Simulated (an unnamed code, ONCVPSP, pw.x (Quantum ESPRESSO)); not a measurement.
Pa (Z = 91): does the ONCV potential hold in the solid?

Pa (Z = 91), optimised norm-conserving Vanderbilt (ONCV), made with ONCVPSP 4.0.1 (PBE, scalar-relativistic). Core [Xe] 4f14 5d10, reference 5f2 6s2 6p6 6d1 7s2. Waves: 6s+7s: rc 2.80 bohr, ncon 4, nbas 9, qcut 5.7 1/bohr, 2 projectors; 6p: rc 3.15 bohr, ncon 4, nbas 7, qcut 4.9 1/bohr, 2 projectors, debl 3.5 Ha; 6d: rc 3.75 bohr, ncon 3, nbas 8, qcut 4.5 1/bohr, 2 projectors, debl 1.7 Ha; 5f: rc 1.75 bohr, ncon 4, nbas 9, qcut 7.9 1/bohr, 1 projector. Local part: polynomial inside 1.70 bohr (lpopt 3, dvloc0 0 Ha). Core correction: none.

Atomic tests: cutoffs needed: 30 Ha and 72 Ha (the cutoffs (Ha) at which the residual kinetic energy of the hardest occupied pseudo-wave falls to 1 and 0.1 mHa per electron); ghost test: no bound ghost flagged; GHOST(+) flagged for s at 69.1 eV; configuration tests: 1 of 4 tests not solved or not reliable.

Crystal test: bcc Pa in pw.x 7.5, no spin, 13³ k-points, Fermi–Dirac smearing 0.01 Ry, cutoffs 170/680 Ry. The lattice is a test structure that the element need not adopt, and mesh and smearing are coarse.

pw.x input:

```
&control
  calculation='scf', prefix='x', pseudo_dir='./', outdir='./tmp', tstress=.true., disk_io='none'
/
&system
  ibrav=0, nat=1, ntyp=1, ecutwfc=170, ecutrho=680, nbnd=14,
  occupations='smearing', smearing='fd', degauss=0.01
/
&electrons
  conv_thr=1e-09, mixing_beta=0.4, electron_maxstep=70
/
ATOMIC_SPECIES
Pa 1.0 Pa.UPF
CELL_PARAMETERS angstrom
  -1.84708575 1.84708575 1.84708575
  1.84708575 -1.84708575 1.84708575
  1.84708575 1.84708575 -1.84708575
ATOMIC_POSITIONS crystal
Pa 0.0000 0.0000 0.0000
K_POINTS automatic
13 13 13 0 0 0
```

```bash
pw.x < Pa.scf.in > Pa.scf.out
```

Question: How does the run end?

Answer: It converges; the pressure is 0.11 GPa against -0.78 GPa from all-electron LAPW. The largest radius (3.75 bohr) exceeds half the bond length (3.02 bohr), so the spheres overlap, which is one possible source of error among others. Atomic configuration tests: 1 of 4 tests not solved or not reliable. The log shows:

```
     scf convergence threshold =      1.0E-09
     Exchange-correlation= PBE
     number of k points=    84  Fermi-Dirac smearing, width (Ry)=  0.0100
     iteration #  1     ecut=   170.00 Ry     beta= 0.40
     total energy              =     -87.59592369 Ry
     estimated scf accuracy    <       0.44914015 Ry
     iteration #  2     ecut=   170.00 Ry     beta= 0.40
     total energy              =     -87.65695794 Ry
     estimated scf accuracy    <       0.00656079 Ry
     iteration #  3     ecut=   170.00 Ry     beta= 0.40
     total energy              =     -87.66072012 Ry
     estimated scf accuracy    <       0.00244851 Ry
     iteration #  4     ecut=   170.00 Ry     beta= 0.40
     total energy              =     -87.65852585 Ry
     estimated scf accuracy    <       0.01706983 Ry
     [... 8 iterations left out ...]
     iteration # 13     ecut=   170.00 Ry     beta= 0.40
     total energy              =     -87.66165363 Ry
     estimated scf accuracy    <       0.00000206 Ry
     iteration # 14     ecut=   170.00 Ry     beta= 0.40
     total energy              =     -87.66165406 Ry
     estimated scf accuracy    <       0.00000004 Ry
     iteration # 15     ecut=   170.00 Ry     beta= 0.40
     total energy              =     -87.66165407 Ry
     estimated scf accuracy    <          5.0E-09 Ry
     iteration # 16     ecut=   170.00 Ry     beta= 0.40
     the Fermi energy is    19.7172 ev
!    total energy              =     -87.66165407 Ry
     estimated scf accuracy    <          2.7E-10 Ry
     smearing contrib. (-TS)   =      -0.01239501 Ry
     The total energy is F=E-TS. E is the sum of the following terms:
     one-electron contribution =       4.44659441 Ry
     hartree contribution      =       7.07263175 Ry
     xc contribution           =     -11.06751326 Ry
     ewald contribution        =     -88.10097196 Ry
     convergence has been achieved in  16 iterations
          total   stress  (Ry/bohr**3)                   (kbar)     P=        1.11
     Message from routine punch:
     Nothing written, as per user request (disk_io='none')
```

Timing: one of the runs behind this, made with ONCVPSP, took 4.7 s of wall time on one thread of Intel Xeon 6975P-C. The command was `oncvpsp.x < Pa.dat > Pa.out`. The machine was shared with other jobs.
